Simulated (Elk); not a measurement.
**Eigenvalues along a path: Pd (fcc type), speed of light × 1.3**

```
Pd
1.0
     0.00000    1.97340    1.97340
     1.97340    0.00000    1.97340
     1.97340    1.97340    0.00000
Pd
1
Direct
  0.00000 0.00000 0.00000
```

The cell is held at a set volume and isn't relaxed, so it needn't be at zero pressure.

Computed with Elk 11.2.3 (with local patches); functional PBE, scalar-relativistic. Settings: a Γ-centred 19×19×19 k mesh, Fermi–Dirac smearing of 0.082 eV, R·Kmax = 7.5, lmax = 8, sphere radii Pd 2.44 bohr, no spin polarisation. Methods: all-electron APW+lo with Dirac cores.

This run: fcc, speed of light scaled by 1.3.

The speed of light is scaled for the sake of the experiment; factors under 1 make relativity stronger than in nature.

Elk's basis wasn't converged run by run.

Path points, in fractions of the reciprocal vectors: Γ (0.000, 0.000, 0.000), X (0.500, 0.000, 0.500), U (0.625, 0.250, 0.625), K (0.375, 0.375, 0.750), L (0.500, 0.500, 0.500), W (0.500, 0.250, 0.750). The distance column jumps between branches of the path. Levels in eV from the Fermi level; bands 5 to 10, counted from the lowest band of the run. The gap is zero.

```
# k(1/Å) point b5 b6 b7 b8 b9 b10
0.000 Γ -6.52 -2.70 -2.70 -2.70 -1.19 -1.19
0.227 - -6.28 -2.82 -2.59 -2.59 -1.32 -1.14
0.455 - -5.63 -3.16 -2.28 -2.28 -1.63 -1.00
0.682 - -4.79 -3.60 -1.81 -1.78 -1.78 -0.79
0.910 - -4.43 -4.07 -1.16 -1.16 -1.14 -0.55
1.137 - -4.66 -4.46 -0.51 -0.51 -0.32 0.52
1.365 - -4.94 -4.71 -0.14 0.03 0.03 2.45
1.592 X -5.06 -4.80 -0.09 0.24 0.24 3.49
1.780 - -4.96 -4.70 -0.21 -0.19 0.20 4.09
1.967 - -4.73 -4.39 -1.03 -0.52 0.06 5.41
2.155 U -4.44 -3.90 -1.84 -0.93 -0.19 7.02
3.130 K -4.44 -3.90 -1.84 -0.93 -0.19 7.02
3.341 - -4.05 -3.34 -2.57 -1.36 -0.54 5.77
3.552 - -3.68 -3.05 -2.97 -1.66 -0.94 3.60
3.763 - -3.62 -3.29 -2.77 -1.81 -1.36 1.75
3.974 - -4.12 -3.33 -2.52 -1.80 -1.80 0.31
4.185 - -4.94 -3.18 -2.35 -2.16 -1.64 -0.64
4.396 - -5.75 -2.96 -2.45 -2.41 -1.44 -1.08
4.607 - -6.32 -2.78 -2.63 -2.61 -1.26 -1.18
4.818 Γ -6.52 -2.70 -2.70 -2.70 -1.19 -1.19
5.048 - -6.28 -2.77 -2.62 -2.62 -1.23 -1.23
5.278 - -5.64 -2.89 -2.46 -2.46 -1.25 -1.25
5.508 - -4.97 -2.64 -2.42 -2.42 -1.04 -1.04
5.737 - -4.79 -2.53 -2.53 -1.45 -0.61 -0.61
5.967 - -4.88 -2.67 -2.67 -0.22 -0.22 0.23
6.197 L -4.93 -2.73 -2.73 -0.06 -0.06 1.21
6.385 - -4.82 -2.81 -2.62 -0.70 -0.08 2.01
6.572 - -4.50 -3.07 -2.32 -1.56 -0.13 3.34
6.760 - -4.07 -3.41 -2.28 -1.87 -0.18 4.81
6.947 - -3.74 -3.64 -2.78 -1.43 -0.13 6.36
7.135 - -3.98 -3.31 -3.08 -1.26 0.10 7.89
7.323 W -4.07 -3.18 -3.18 -1.27 0.23 8.80
7.522 - -4.26 -3.88 -2.30 -1.03 0.24 7.13
7.721 - -4.64 -4.39 -1.30 -0.59 0.24 5.53
7.920 - -4.94 -4.70 -0.30 -0.23 0.24 4.15
8.119 X -5.06 -4.80 -0.09 0.24 0.24 3.49
```

Timing: the Elk run behind this took 26 s (wall time) on one thread of Arm Neoverse V2. Launch command: `OMP_NUM_THREADS=1 elk`. The host was shared with other jobs.
